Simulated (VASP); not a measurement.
Crystal: Hf8C4N3.

```
CELL_PARAMETERS angstrom
-6.50913 0.00000 0.00000
-3.25456 5.63707 0.00000
-3.25456 1.87902 -5.31701
ATOMIC_POSITIONS crystal
Hf 0.24858 0.74527 0.75290
Hf 0.24990 0.24594 0.75481
Hf 0.74688 0.74681 0.75553
Hf 0.74509 0.25055 0.75308
Hf 0.75326 0.25302 0.24874
Hf 0.75712 0.74444 0.24352
Hf 0.25524 0.24528 0.24616
Hf 0.25594 0.75130 0.24455
C 0.49921 0.99939 0.00110
C 0.49238 0.50113 0.00571
C 0.99583 0.00019 0.00151
C 0.99585 0.49853 0.99505
N 0.00042 0.49759 0.49652
N 0.99618 0.00211 0.49861
N 0.50602 0.49966 0.49907
```

The cell was built by a generator and needn't be a form met in nature.

| Item | Value |
| --- | --- |
| Program | VASP 6.6.1 |
| Task | relaxation of cell and atoms |
| Functional | PBE |
| Potentials or basis | VASP PAW PBE potentials, release 64 (Hf_pv, C, N) |
| Cutoff | 600 eV |
| k mesh | 3 × 3 × 3 |
| Occupations | gaussian, width 0.1 eV |
| Spin | no spin polarisation |

At the start: pressure -1.6 GPa; volume 13.01 Å³/atom.

Task: How do energy, volume and symmetry change on relaxing?

Result: Over 8 steps the energy falls by 13.3 meV/atom and the volume is 12.95 Å³/atom (-0.4 %); space group R-3m (No. 166, to 0.05 Å).

The path:
```
step  energy change (eV)  largest force (eV/Å)  pressure (GPa)  volume (Å³)
   1              0.0000                1.4324           -1.60       195.09
   2             -0.1385                0.6130            3.82       191.45
   3             -0.1639                0.3653            2.16       192.46
   4             -0.1745                0.2583           -2.37       196.31
   5             -0.1894                0.2387           -0.46       194.62
   6             -0.1976                0.0924           -0.06       194.27
   7             -0.1981                0.0839            0.06       194.16
   8             -0.1993                0.0241           -0.06       194.23
```

Final structure:
```
Hf C N
1.0
    -6.50977    0.00053    0.00087
    -3.25535    5.63793    0.00026
    -3.25429    1.87967   -5.29194
Hf C N
8 4 3
Direct
  0.24429 0.74338 0.75557
  0.24436 0.25383 0.75547
  0.75493 0.74332 0.75552
  0.74777 0.24696 0.75542
  0.75545 0.25414 0.24397
  0.75551 0.74360 0.24390
  0.24472 0.25426 0.24390
  0.25181 0.75047 0.24445
  0.49978 0.99872 0.99978
  0.49988 0.49875 0.99973
  0.00007 0.99869 0.99977
  0.99996 0.49870 0.99966
  0.99987 0.49870 0.49992
  0.99975 0.99869 0.49991
  0.49973 0.49901 0.49988
```

Caveat: the k mesh is coarse (spacing up to 0.39 Å⁻¹), so the values aren't converged.

Cost: the PBE cell relaxation behind this (15 atoms in its input) took 32 min of wall time on one MPI rank of Intel Xeon 6975P-C (Granite Rapids). The command was `mpirun -np 1 vasp_std > vasp.out`. The host was shared with other jobs.
